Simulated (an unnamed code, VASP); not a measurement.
**V3O: VASP beside the unnamed code**

```
V O
1.0
     3.61151    0.00000    0.00000
     0.00000    3.61151    0.00000
     0.00000    0.00000    3.61151
V O
3 1
Direct
  0.50000 0.00000 0.50000
  0.00000 0.50000 0.50000
  0.50000 0.50000 0.00000
  0.00000 0.00000 0.00000
```

Change from the starting cell: species swapped into the NbZn3 type (Pm-3m, No. 221).

Alike in both runs: task relaxation of cell and atoms; functional PBE; k mesh 12 × 12 × 12; occupations gaussian, width 0.1 eV; no spin polarisation.

```csv
,VASP,unnamed code
version,VASP 6.6.1,unnamed code
potentials or method,"VASP PAW PBE potentials, release 64 (V_sv, O)","scalar-relativistic, plane waves, PAW"
plane-wave cutoff (eV),600,420
valence electrons in the cell,45,45
```

The unnamed code gave:

* gap on the k mesh at the Fermi level, each at its own relaxed structure (eV): none
* relaxed volume (Å³/atom): 11.74
* relaxed cell length with the largest relative difference (Å): 3.608

Problem. What did VASP give for the same quantities?

Solution. gap on the k mesh at the Fermi level, each at its own relaxed structure (eV): none; relaxed volume (Å³/atom): 11.75; relaxed cell length with the largest relative difference (Å): 3.609.

A gap of «none» marks a metal or a gap that the smearing closes.

Caveats: an odd number of electrons without spin polarisation forces a metal; a magnetic or distorted state may lie lower; the run has no spin polarisation; semilocal functionals often make such compounds metallic where correlation or magnetic order opens a gap, which also shifts bond lengths.

How long it took:

- unnamed code: 8.3 s of wall time on 1 thread of an AMD EPYC 9R45 (Zen 5), started by `dft run input.yaml --threads 1 --pin off --max-ram 2048MiB --backend cpu --events-out ev --progress --plain --runs-dir out`.

Each time is that of a single run on a host shared with other jobs, which can slow it. The unnamed code's time covers its whole relaxation, of 4 steps. The unnamed code was a development build. These times show the scale of the cost.
